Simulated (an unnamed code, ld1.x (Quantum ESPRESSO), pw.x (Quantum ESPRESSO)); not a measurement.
**From atom to crystal: PAW potential for P (Z = 15)**

phosphorus (P), PAW, made with ld1.x (Quantum ESPRESSO) 7.5 (PBE, scalar-relativistic). Core [Ne], reference 3s2 3p3. Waves: 3s (bound): rcut 1.20, rcutus 1.30 bohr; 3s channel at 3.55 Ry: rcut 1.20, rcutus 1.30 bohr; 3p (bound): rcut 0.95, rcutus 1.30 bohr; 3p channel at 1.45 Ry: rcut 0.95, rcutus 1.30 bohr. Local part: all-electron potential smoothed inside 1.05 bohr (lloc = -2). Core correction: Bessel-smoothed model core inside 1.30 bohr. Augmentation charge: BESSEL, radius 0.70 bohr.

Atomic tests: cutoffs needed: 21 Ry and 40 Ry (the cutoffs (Ry, on a coarse ladder) from which the occupation-weighted sum of valence levels, in a spherical-Bessel basis at the reference potential, stays within 10 and 1 mRy of its value at 400 Ry); ghost test: no extra level below or beside the all-electron valence levels (s, p, d, f tested) (spherical-Bessel basis up to 400 Ry, 20 bohr box); configuration tests: 2 of 7 tests not solved or not reliable.

Crystal test: diamond P in pw.x 7.5, no spin, 8³ k-points, Fermi–Dirac smearing 0.01 Ry, cutoffs 50/400 Ry. The lattice is a test structure that the element need not adopt, and mesh and smearing are coarse.

pw.x input:

```
&control
  calculation='scf', prefix='x', pseudo_dir='./', outdir='./tmp', tstress=.true., disk_io='low'
/
&system
  ibrav=0, nat=2, ntyp=1, ecutwfc=50, ecutrho=400, nbnd=12,
  occupations='smearing', smearing='fd', degauss=0.01
/
&electrons
  conv_thr=1e-09, mixing_beta=0.4, electron_maxstep=70
/
ATOMIC_SPECIES
P 1.0 P.UPF
CELL_PARAMETERS angstrom
  0.00000000 2.75668895 2.75668895
  2.75668895 0.00000000 2.75668895
  2.75668895 2.75668895 0.00000000
ATOMIC_POSITIONS crystal
P 0.0000 0.0000 0.0000
P 0.2500 0.2500 0.2500
K_POINTS automatic
8 8 8 0 0 0
```

```bash
pw.x < P.scf.in > P.scf.out
```

Task: How does the run end?

Result: It converges; the pressure is 1.18 GPa against -0.21 GPa from all-electron LAPW. This is a poor potential for the solid. Atomic configuration tests: 2 of 7 tests not solved or not reliable. The logarithmic derivative shows an extra or strongly shifted pseudo pole above the reference energy (p near 0.59 Ry). The log shows:

```
     using ibrav=0 with symmetry is DISCOURAGED, use correct ibrav instead
     lattice parameter (alat)  =       7.3672  a.u.
     unit-cell volume          =     282.7417 (a.u.)^3
     number of electrons       =        10.00
     number of Kohn-Sham states=           12
     kinetic-energy cutoff     =      50.0000  Ry
     charge density cutoff     =     400.0000  Ry
     scf convergence threshold =      1.0E-09
     Exchange-correlation= SLA  PW   PBX  PBC
     number of k points=    29  Fermi-Dirac smearing, width (Ry)=  0.0100
     iteration #  1     ecut=    50.00 Ry     beta= 0.40
     total energy              =    -110.98126383 Ry
     estimated scf accuracy    <       0.01590133 Ry
     iteration #  2     ecut=    50.00 Ry     beta= 0.40
     total energy              =    -110.98046858 Ry
     estimated scf accuracy    <       0.00452301 Ry
     iteration #  3     ecut=    50.00 Ry     beta= 0.40
     total energy              =    -110.98066715 Ry
     estimated scf accuracy    <       0.00008397 Ry
     iteration #  4     ecut=    50.00 Ry     beta= 0.40
     c_bands:  1 eigenvalues not converged
     total energy              =    -110.98073919 Ry
     estimated scf accuracy    <       0.00000026 Ry
     iteration #  5     ecut=    50.00 Ry     beta= 0.40
     total energy              =    -110.98074060 Ry
     estimated scf accuracy    <       0.00000014 Ry
     iteration #  6     ecut=    50.00 Ry     beta= 0.40
     total energy              =    -110.98074065 Ry
     estimated scf accuracy    <       0.00000021 Ry
     iteration #  7     ecut=    50.00 Ry     beta= 0.40
     total energy              =    -110.98074067 Ry
     estimated scf accuracy    <          1.2E-09 Ry
     iteration #  8     ecut=    50.00 Ry     beta= 0.40
     the Fermi energy is     6.7024 ev
!    total energy              =    -110.98074067 Ry
     estimated scf accuracy    <          8.7E-10 Ry
     smearing contrib. (-TS)   =      -0.00739181 Ry
     convergence has been achieved in   8 iterations
          total   stress  (Ry/bohr**3)                   (kbar)     P=       11.77
```

Run time: one of the runs behind this took 2.5 s of wall time on one thread of Arm Neoverse N1. The machine was shared with other jobs.
